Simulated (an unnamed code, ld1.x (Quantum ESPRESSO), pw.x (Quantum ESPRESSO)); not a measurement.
# Equation-of-state test of one TM potential (Pt (Z = 78))

ld1.x (Quantum ESPRESSO) 7.5 input, shortened:

```
&input
   title='Pt', zed=78., rel=1, dft='PBESOL', iswitch=3,
   config='[Xe] 4f14 5d9 6s1 6p0'
 /
 &inputp
   pseudotype=2, tm=.true., lloc=2,
   nlcc=.false.
 /
3
6S  1  0   1.00   0.00  2.55  2.55  0.0
6P  2  1   0.00   0.00  2.85  2.85  0.0
5D  3  2   9.00   0.00  2.00  2.00  0.0
 &test
   configts(1)='5d9 6s1 6p0'
 /
```

Crystal test: fcc Pt in pw.x 7.5, no spin, 14³ k-points, Fermi–Dirac smearing 0.01 Ry, cutoffs 60/240 Ry. The reference is all-electron LAPW (unnamed code) with the same functional, mesh and smearing; V0 and B0 come from Birch–Murnaghan fits to the pressures at five volumes. Errors are pseudo minus all-electron; Δ is the rms difference of the E(V) curves that follow from these fits, minima aligned, over ±6 % about the mean V0. Mesh and smearing are coarse, so the numbers serve the comparison and aren't converged zero-temperature values; the lattice is a test structure that the element need not adopt.

```json
{"V (Å³/atom)": "14.299", "P all-electron (GPa)": "17.04", "P pseudo (GPa)": "-53.16"}
{"V (Å³/atom)": "14.676", "P all-electron (GPa)": "7.97", "P pseudo (GPa)": "-59.89"}
{"V (Å³/atom)": "15.052", "P all-electron (GPa)": "0.22", "P pseudo (GPa)": "-65.48"}
{"V (Å³/atom)": "15.428", "P all-electron (GPa)": "-6.39", "P pseudo (GPa)": "-70.10"}
{"V (Å³/atom)": "15.805", "P all-electron (GPa)": "-12.01", "P pseudo (GPa)": "-73.89"}
```

All-electron: a0 = 3.920 Å (V0 = 15.06 Å³/atom), B0 = 284.6 GPa.

Pseudopotential: mean pressure error (GPa): -65.87. The pressure does not cross zero within the volumes sampled, so no fit is given. The largest radius (2.85 bohr) exceeds half the bond length (2.62 bohr), so the spheres overlap, which is one possible source of error among others. This is a poor potential for the solid. Note: ghost states, extra bound levels that the all-electron valence spectrum of the same l lacks: s at -61.0 eV, p at -10.9 eV. A true bound ghost makes a file unfit for plane-wave use. Atomic configuration tests: 2 of 7 tests not solved or not reliable.

At the middle volume, how do free energy and pressure move when the wave cutoff is lowered (ecutrho kept at four times it)?

```
cutoff (Ry)  shift of F (meV/atom)  shift of P (GPa)
         27                +1250.6            -70.36
         36                 +117.4             -4.48
         48                  +36.7             -0.12
```

The run at the middle volume (104 k-points, 12 iterations) took about 13 s on one core of a shared host (Neoverse-V1, 32 threads, 247 GiB, load 19).
